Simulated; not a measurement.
Theory: DFT PBE, scalar-relativistic, plane waves, PAW. All cells share a 420 eV cutoff and Γ-centred k meshes spaced about 0.3 Å⁻¹ or finer (0.25 for metals, 2π included). No spin polarisation.

These are static total energies at zero pressure.

Two relaxed structures of BaGa₂S₂:

A.

```cif
data_structure
_symmetry_space_group_name_H-M 'P-3m1'
_symmetry_Int_Tables_number 164
_cell_length_a 4.9859
_cell_length_b 4.9859
_cell_length_c 6.3383
_cell_angle_alpha 90.000
_cell_angle_beta 90.000
_cell_angle_gamma 120.000
_cell_volume 136.46
loop_
_atom_site_label
_atom_site_type_symbol
_atom_site_symmetry_multiplicity
_atom_site_Wyckoff_symbol
_atom_site_fract_x
_atom_site_fract_y
_atom_site_fract_z
_atom_site_occupancy
Ba1 Ba 1 a 0.00000 0.00000 0.00000 1
Ga1 Ga 2 d 0.33333 0.66667 0.33508 1
S1 S 2 d 0.33333 0.66667 0.72022 1
```

B.

```cif
data_structure
_symmetry_space_group_name_H-M 'P6_3/mmc'
_symmetry_Int_Tables_number 194
_cell_length_a 4.2387
_cell_length_b 4.2387
_cell_length_c 20.7776
_cell_angle_alpha 90.000
_cell_angle_beta 90.000
_cell_angle_gamma 120.000
_cell_volume 323.29
loop_
_atom_site_label
_atom_site_type_symbol
_atom_site_symmetry_multiplicity
_atom_site_Wyckoff_symbol
_atom_site_fract_x
_atom_site_fract_y
_atom_site_fract_z
_atom_site_occupancy
Ba1 Ba 2 a 0.00000 0.00000 0.00000 1
Ga1 Ga 4 f 0.66667 0.33333 0.16294 1
S1 S 4 f 0.33333 0.66667 0.09406 1
```

Question: Which is lower in energy, and by how much?

Answer: B is lower, by 36 meV/atom. A has space group P-3m1 (No. 164), 27.3 Å³/atom and a gap of 0.76 eV on its mesh; B has space group P6_3/mmc (No. 194), 32.3 Å³/atom and a gap of 1.36 eV. Counting S atoms around Ba and Ga (those within 1.25 times the shortest such distance or 1.15 times the sum of covalent radii; a plus sign parts nearer from farther groups; the shortest distance is added where it is long for a bond), A has Ba 6, Ga 1+3 and B has Ba 6, Ga 3 from 2.8 Å. Both come from trial cells of a structure search, whose lowest cell (Cm, 27.4 Å³/atom) lies 186 meV/atom below the lower of the two.

Weakly bound directions are ill-defined at this level, which has no dispersion term (P6_3/mmc), and this can change margins and order among such cells. Kohn–Sham gaps at this level usually fall short of measured ones. Cells relaxed within their symmetry can be saddle points. Some candidate types were left out of the draw beforehand, so a known form may be missing.

Timing: 3 of the runs behind this (PBE cell relaxation; inputs of 5 to 10 atoms) took 97 s to 15 min of wall time each, on one thread of Intel Xeon at 2.5 GHz (Skylake/Cascade Lake). Launch command: `dft run input.yaml --threads 1 --pin off --max-ram 2560MiB --backend cpu --events-out ev --progress --plain --runs-dir out`. The hosts were shared, and the program was a development build.
